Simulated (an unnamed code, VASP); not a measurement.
# BaZrO3 in VASP and in the unnamed code

```xyz
5
Lattice="4.2272 0.0000 0.0000 0.0000 4.2272 0.0000 0.0000 0.0000 4.2272" Properties=species:S:1:pos:R:3 pbc="T T T"
Ba    0.0000    0.0000    0.0000
Zr    2.1136    2.1136    2.1136
O     2.1136    2.1136    0.0000
O     2.1136    0.0000    2.1136
O     0.0000    2.1136    2.1136
```

The cell was built by a generator and isn't the measured one.

Alike in both runs: functional PBE; k mesh 6 × 6 × 6; occupations gaussian, width 0.02 eV; no spin polarisation.

The unnamed code relaxed the structure, and its values are those at the end. VASP's run is a single point on that final structure, the one shown.

```csv
,VASP,unnamed code
version,VASP 6.6.1,unnamed code
potentials or method,"VASP PAW PBE potentials, release 64 (Ba_sv, Zr_sv, O)","scalar-relativistic, plane waves, PAW"
plane-wave cutoff (eV),520,420
valence electrons in the cell,40,40
```

The unnamed code gave:

```
gap on the k mesh at the Fermi level (eV) : 3.18
least direct gap on the mesh (eV)         : 3.40
pressure (GPa)                            : 0.0
```

Task: Which values does VASP return?

Result: gap on the k mesh at the Fermi level (eV): 3.13; least direct gap on the mesh (eV): 3.38; pressure (GPa): 0.9.

Caveats: spin-orbit coupling is left out, which moves the levels of the heavy elements. Expect the measured gap to be larger: semilocal functionals such as PBE lack the derivative discontinuity. A k mesh can miss the band edges.

Run times:

- unnamed code: 5.3 s of wall time on 4 threads of an Intel Xeon Platinum 8559C (Emerald Rapids), started by `dft run input.yaml --threads 4 --pin off --max-ram 10240MiB --backend cpu --events-out ev --progress --plain --runs-dir out`.

Each time is that of a single run on a shared host, so it is rough. The unnamed code's time covers its whole relaxation, of 6 steps. The unnamed code was a development build. These times show the scale of the cost.
